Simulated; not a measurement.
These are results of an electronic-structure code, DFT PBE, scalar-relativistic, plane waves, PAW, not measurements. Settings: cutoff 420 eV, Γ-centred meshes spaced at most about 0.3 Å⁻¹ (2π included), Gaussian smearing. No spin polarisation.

Temperature and zero-point effects are left out.

Compare these two cells of Cd2SeS, each relaxed at this level.

A. Space group P3m1 (No. 156), trigonal, a = 4.287 Å, c = 6.999 Å. Cd on its first site is surrounded by 1 S at 2.57 Å and 3 Se at 2.65 Å; Cd on its second site is surrounded by 3 S at 2.60 Å and 1 Se at 2.69 Å; around Se lie 4 Cd at 2.65–2.69 Å; S has 4 Cd at 2.57–2.60 Å.

B. Space group R3m (No. 160), trigonal, a = 4.284 Å, c = 21.015 Å. Around Cd on its first site lie 3 S at 2.60 Å and 1 Se at 2.68 Å; Cd on its second site is surrounded by 1 S at 2.57 Å and 3 Se at 2.66 Å; around Se lie 4 Cd at 2.66–2.68 Å; S is surrounded by 4 Cd at 2.57–2.60 Å.

Problem. Which is lower in energy, and by how much?

Solution. They are level within the accuracy (under 1 meV/atom apart). A has Se and S ordered on wurtzite sites, space group P3m1 (No. 156), 27.8 Å³/atom and a gap of 0.68 eV on its mesh; B has Se and S ordered on zinc blende sites, space group R3m (No. 160), 27.8 Å³/atom and a gap of 0.62 eV. Origin: A, reached from a Materials Project cell; B, invented. Shaken at random and relaxed again, A came back. Shaken at random and relaxed again, B came back. Checks on A: no imaginary mode on a 2×2×1 q mesh. Checks on B: no imaginary mode on a 2×2×2 q mesh.

Kohn–Sham gaps at this level usually fall short of measured ones.
